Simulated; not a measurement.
## ZrHF₃: stable or not

The structure comes from a generated guess, relaxed at this level; another structure or a mixture of phases may lie lower.

The calculation used DFT PBE, scalar-relativistic, plane waves, PAW. Plane waves to 420 eV, a 6×6×6 mesh through Γ for the 5-atom cell and 0.02 eV Gaussian smearing; no spin polarisation.

```cif
data_structure
_symmetry_space_group_name_H-M 'R3m:H'
_symmetry_Int_Tables_number 160
_cell_length_a 6.3224
_cell_length_b 6.3224
_cell_length_c 5.8237
_cell_angle_alpha 90.000
_cell_angle_beta 90.000
_cell_angle_gamma 120.000
_cell_volume 201.60
loop_
_atom_site_label
_atom_site_type_symbol
_atom_site_symmetry_multiplicity
_atom_site_Wyckoff_symbol
_atom_site_fract_x
_atom_site_fract_y
_atom_site_fract_z
_atom_site_occupancy
Zr1 Zr 3 a 0.00000 0.00000 0.61279 1
H1 H 3 a 0.00000 0.00000 0.92802 1
F1 F 9 b 0.14998 0.85002 0.37270 1
```

Formation energies are uncorrected and refer to the elements' standard structures at the same level (F₂, H₂ as molecules).

**Question.** These tests were run: energy against the elements; random kick, then relaxation without symmetry; phonons on a 2×2×2 q mesh. What do they show?

**Answer.**

```tsv
test	result
energy against the elements	−2.734 eV/atom
random kick, then relaxation without symmetry	returns
phonons on a 2×2×2 q mesh	no imaginary mode on the mesh
```

It fails none of these tests. Whether a mixture of other phases lies lower isn't tested here.

With hydrogen, zero-point motion can shift formation energies by some tens of meV/atom. The kick test ran on a coarse mesh. The run for the phonons used a 6×6×6 k mesh.

Wall times, where recorded: PBE single point (5 atoms), 14 s; PBE cell relaxation (2 runs, 5 atoms), 1.8 to 4.8 min each; PBE phonon run, 19 min. They ran on one thread of Intel Xeon at 2.5 GHz (Skylake/Cascade Lake). Launch command: `dft run input.yaml --threads 1 --pin off --max-ram 2560MiB --backend cpu --events-out ev --progress --plain --runs-dir out`. The times give a sense of scale, and aren't a controlled comparison. The hosts were shared with other jobs. The program was a development build.
